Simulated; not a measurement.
# Course of a relaxation: P

A trial structure of P was built thus: one element on all sites of the Nd2O3 type (P321, No. 150). The dimensions are guesses.

```
CELL_PARAMETERS angstrom
4.12508 0.00000 0.00000
-2.06254 3.57243 0.00000
0.00000 0.00000 6.45618
ATOMIC_POSITIONS crystal
P 0.33333 0.66667 0.25000
P 0.66667 0.33333 0.75000
P 0.25000 0.25000 0.00000
P 0.75000 0.00000 0.00000
P 0.00000 0.75000 0.00000
```

Method: DFT PBE, scalar-relativistic, plane waves, PAW. Cutoff 420 eV, Gaussian smearing, Γ-centred meshes. Cell and atoms relax first on a coarse mesh and then on a finer one. In between, the cell is made exact in the group found at 0.06 Å. In metals the finer mesh still leaves noise of several meV/atom or more. The steps can't lower the symmetry of their start. No spin polarisation.

Steps on the 6×6×4 mesh (5 atoms, 19 steps). The free energy counts from the last step; some steps are skipped; the plane-wave basis is renewed at times, which shifts energy and pressure.

| step | ΔF (meV/atom) | V (Å³/atom) | P (GPa) | largest force component (eV/Å) |
| --- | --- | --- | --- | --- |
| 1 | 1592.4 | 19.03 | 43.17 | 16.037 |
| 2 | 700.2 | 20.83 | 18.08 | 4.517 |
| 4 | 254.9 | 24.19 | 4.34 | 0.697 |
| 5 | 128.2 | 25.41 | 2.93 | 0.618 |
| 7 | 72.4 | 27.33 | -0.04 | 0.126 |
| 8 | 68.5 | 25.97 | -0.18 | 0.106 |
| 9 | 65.0 | 24.59 | -0.13 | 0.138 |
| 11 | 57.2 | 21.83 | 0.18 | 0.100 |
| 12 | 53.2 | 20.41 | 0.18 | 0.059 |
| 13 | 51.4 | 19.11 | 0.39 | 0.129 |
| 15 | 50.9 | 19.20 | 0.01 | 0.013 |
| 16 | 6.8 | 19.20 | 1.98 | 0.027 |
| 18 | 0.2 | 19.99 | -0.02 | 0.014 |
| 19 | 0.0 | 19.99 | -0.01 | 0.014 |

The relaxed structure, after a last relaxation on the converged mesh:

```yaml
crystal:
  lattice:
    - [5.30452, 0.00000, 0.00000]
    - [-2.65226, 4.59385, 0.00000]
    - [0.00000, 0.00000, 4.28656]
  atoms:
    - { symbol: P, position: [0.33333, 0.66667, 0.24106] }
    - { symbol: P, position: [0.66667, 0.33333, 0.75894] }
    - { symbol: P, position: [0.25823, 0.25823, 0.00000] }
    - { symbol: P, position: [0.74177, 0.00000, 0.00000] }
    - { symbol: P, position: [0.00000, 0.74177, 0.00000] }
```

The symmetry stays P321 (No. 150). The volume per atom grows by 9.8 %, from 19.0 to 20.9 Å³. The shortest distance goes from 1.79 Å (P–P) to 2.25 Å (P–P). The ratio c/a of the conventional cell changes by a factor of 0.52. The energy falls by about 1.6 eV/atom (the start's value is from the coarse mesh). P on a site of symmetry 3 is surrounded by 3 P at 2.25 Å; P on a site of symmetry 2 has 4 P at 2.25–2.37 Å.

```json
{"Volume per atom": "20.9 Å³", "Density": "2.5 g/cm³", "Energy over the standard state": "+0.38 eV/atom", "Gap on the 12×12×10 mesh of the 5-atom cell": "0 eV (a metal)"}
```

Energies count from the standard state of P at the same level. The references include black phosphorus.

The last run used Gaussian smearing of 0.10 eV. No dispersion correction is applied, so the spacing and binding between layers, chains or molecules are poorly described. The reference form of P is held partly by dispersion forces, which this level lacks. A structure relaxed within its symmetry needn't be a true minimum. In all, the 3 runs took 11 min on 1 thread of Intel(R) Xeon(R) Processor @ 2.50GHz (Skylake/Cascade Lake) (shared host).
